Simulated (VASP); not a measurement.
## GaAs: relaxation of cell and atoms with PBE

The system is GaAs.

```
Ga As
1.0
     3.58108    0.00000    0.00000
     0.00000    3.58108    0.00000
     0.00000    0.00000    6.29654
Ga As
2 2
Direct
  0.50000 0.00000 0.00000
  0.00000 0.50000 0.50000
  0.00000 0.00000 0.25000
  0.00000 0.00000 0.75000
```

The cell was built by a generator and needn't be a form met in nature.

```json
{
  "Program": "VASP 6.6.1",
  "Task": "relaxation of cell and atoms",
  "Functional": "PBE",
  "Potentials or basis": "VASP PAW PBE potentials, release 64 (Ga_d, As)",
  "Cutoff": "600 eV",
  "k mesh": "6 × 6 × 4",
  "Occupations": "gaussian, width 0.1 eV",
  "Spin": "no spin polarisation",
  "Dipole correction": "no",
  "Further INCAR settings": "ALGO = Normal; EDIFF = 1e-06; IBRION = 2; EDIFFG = -0.04; NSW = 90; ISIF = 3"
}
```

| Property | Result |
| --- | --- |
| Relaxed volume | 24.62 Å³/atom |
| Relaxed cell | a = 3.768 Å, b = 3.768 Å, c = 6.934 Å, α = 90.00°, β = 90.00°, γ = 90.00° |
| Space group after relaxing (to 0.05 Å) | P4_2/mmc (No. 131) |
| Energy gained by relaxing | 207.8 meV/atom |
| Ionic steps | 5 |
| Pressure after relaxing | 0.0 GPa |
| Band gap on the k mesh | none (metal or under the smearing width) |

Stress tensor (GPa, compression positive):
```
-0.10  0.00  0.00
 0.00 -0.10  0.00
 0.00  0.00  0.16
```

Step by step:
| step | energy change (eV) | largest force (eV/Å) | pressure (GPa) | volume (Å³) |
| --- | --- | --- | --- | --- |
| 1 | 0.0000 | 0.0000 | 16.05 | 80.75 |
| 2 | -0.7285 | 0.0000 | -3.45 | 106.64 |
| 3 | -0.8308 | 0.0000 | -0.02 | 98.45 |
| 4 | -0.8308 | 0.0000 | -0.17 | 98.83 |
| 5 | -0.8313 | 0.0000 | -0.01 | 98.47 |

Final structure:
```xyz
4
Lattice="3.7684 0.0000 0.0000 0.0000 3.7684 0.0000 0.0000 0.0000 6.9345" Properties=species:S:1:pos:R:3 pbc="T T T"
Ga    1.8842    0.0000    0.0000
Ga    0.0000    1.8842    3.4672
As    0.0000    3.7684    1.7336
As    0.0000    0.0000    5.2008
```

Levels at points of the mesh, in eV from the Fermi level:
```
           k point  band 14  band 15  band 16  band 17  band 18  band 19  band 20  band 21  band 22
(0.00, 0.00, 0.00)    -1.62    -1.62    -1.47    -1.01     0.50     0.50     2.14     3.40     3.40
(0.50, 0.00, 0.00)    -6.10    -3.72    -1.88    -0.94     0.17     0.92     1.00     4.07     4.21
(0.50, 0.50, 0.00)    -6.16    -4.57    -3.11    -3.11    -0.84     0.60     0.60     1.17     1.33
(0.00, 0.00, 0.50)    -5.29    -1.21    -1.21    -0.44    -0.44     1.28     1.28     3.84     3.84
(0.50, 0.00, 0.50)    -4.57    -4.14    -3.27    -0.76     0.53     0.61     1.15     2.60     4.26
(0.50, 0.50, 0.50)    -6.09    -3.47    -3.47    -2.22    -2.22    -0.13    -0.13     2.09     2.09
```

Run time: 2.4 min on 1 thread of AMD EPYC 7R43 64-Core Processor (Zen 3), with other jobs on the host, peak memory 0.21 GiB.

Caveat: the volume moved by over 15 % at a fixed basis, so the end points are rough.
